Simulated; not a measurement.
Theory: DFT PBE, scalar-relativistic, plane waves, PAW. All cells share a 420 eV cutoff and Γ-centred k meshes spaced at most about 0.3 Å⁻¹ (about 0.25 or finer for metals, 2π included). Spin is collinear in cells that carry moments; the others ran without spin or lost their moments.

These are static total energies at zero pressure.

Two forms of TaTi₂Si₃ were relaxed alike.

A. (no moments)

```yaml
crystal:
  lattice:
    - [3.59819, 0.00000, 0.00000]
    - [-1.79910, 3.11613, 0.00000]
    - [0.00000, 0.00000, 8.92512]
  atoms:
    - { symbol: Ti, position: [0.33333, 0.66667, 0.66747] }
    - { symbol: Ti, position: [0.66667, 0.33333, 0.33253] }
    - { symbol: Ta, position: [0.00000, 0.00000, 0.00000] }
    - { symbol: Si, position: [0.00000, 0.00000, 0.50000] }
    - { symbol: Si, position: [0.33333, 0.66667, 0.17056] }
    - { symbol: Si, position: [0.66667, 0.33333, 0.82944] }
```

B. (parallel moments up to 0.5 μB)

```yaml
crystal:
  lattice:
    - [4.77821, 0.00000, 0.00000]
    - [0.00000, 4.77821, 0.00000]
    - [0.00000, 0.00000, 7.08638]
  atoms:
    - { symbol: Ti, position: [0.00000, 0.50000, 0.50000] }
    - { symbol: Ti, position: [0.50000, 0.00000, 0.50000] }
    - { symbol: Ta, position: [0.00000, 0.00000, 0.00000] }
    - { symbol: Si, position: [0.00000, 0.00000, 0.66084] }
    - { symbol: Si, position: [0.00000, 0.00000, 0.33916] }
    - { symbol: Si, position: [0.50000, 0.50000, 0.50000] }
```

**Question.** Which form is favoured at zero pressure, and by what margin per atom?

**Answer.** A is lower, by 1.31 eV/atom. A has space group P-3m1 (No. 164), 16.7 Å³/atom and no gap on its mesh; B has space group P4/mmm (No. 123), 27.0 Å³/atom and no gap. Counting Si atoms around Ta and Ti (those within 1.25 times the shortest such distance or 1.15 times the sum of covalent radii; a plus sign parts nearer from farther groups), A has Ta 6, Ti 6 and B has Ta 2, Ti 2+4. B holds Si–Si pairs (shortest 2.28 Å); in A the shortest Si–Si distance is 3.60 Å. Their magnetic states differ too. The denser one is the lower, and pressure would at first widen the difference. Both come from invented guesses.

These runs have no spin–orbit coupling, which can matter for Ta. The magnetic state reached may not be the lowest. Cells relaxed within their symmetry can be saddle points. Some candidate types were left out of the draw beforehand, so a known form may be missing.
